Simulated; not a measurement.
Theory: DFT PBE, scalar-relativistic, plane waves, PAW. Cutoff 420 eV, Γ-centred 6×6×4 mesh (4-atom cell), Gaussian smearing of 0.02 eV, no spin polarisation.

Formation energies are uncorrected and refer to the elements' standard structures at the same level.

Problem. Give a relaxed trial structure of a tetragonal semiconductor with formula ScI3, with a gap near 1.2 eV, a formation energy near −1.08 eV/atom and about 56 Å³ per atom, in a cell of 4 atoms. Its symmetry should be P4mm (No. 99).

Solution. ScI3, space group P4mm (No. 99). Around Sc lie 1 I at 2.63 Å and 4 I at 2.90 Å; around I on a site of symmetry 2mm lie 2 Sc at 2.90 Å; I on a site of symmetry 4mm has 1 Sc at 2.63 Å.

```yaml
crystal:
  lattice:
    - [5.53069, 0.00000, 0.00000]
    - [0.00000, 5.53069, 0.00000]
    - [0.00000, 0.00000, 7.37861]
  atoms:
    - { symbol: Sc, position: [0.50000, 0.50000, 0.90527] }
    - { symbol: I, position: [0.50000, 0.00000, 0.02312] }
    - { symbol: I, position: [0.50000, 0.50000, 0.54860] }
    - { symbol: I, position: [0.00000, 0.50000, 0.02312] }
```

- Volume per atom: 56.4 Å³
- Density: 3.1 g/cm³
- Formation energy: −1.080 eV/atom
- Gap on the 6×6×4 mesh of the 4-atom cell: 1.19 eV

The cell was found from a structure generator's guess, not taken from experiment. The answer needn't be unique; the calculation gave this one.

No dispersion correction is applied, so the spacing and binding between layers, chains or molecules are poorly described. Spin–orbit coupling, which can matter for I, is left out. Kohn–Sham gaps at this level usually fall short of measured ones. The missing spin–orbit coupling can work the other way here. The reference form of I is held partly by dispersion forces, which this level lacks. This cell was reached by moving the atoms of another relaxed cell at random and relaxing again, last within the group found; it had no such test of its own.

Wall-clock times with 4 atoms in the input, where recorded: PBE single point, 9.8 s; PBE cell relaxation (2 runs), 50 s to 2.8 min each. They ran on one thread of Arm Neoverse V2. Launch command: `dft run input.yaml --threads 1 --pin off --max-ram 2048MiB --backend cpu --events-out ev --progress --plain --runs-dir out`. This isn't a like-for-like benchmark. The hosts were shared with other jobs. The program was a development build.
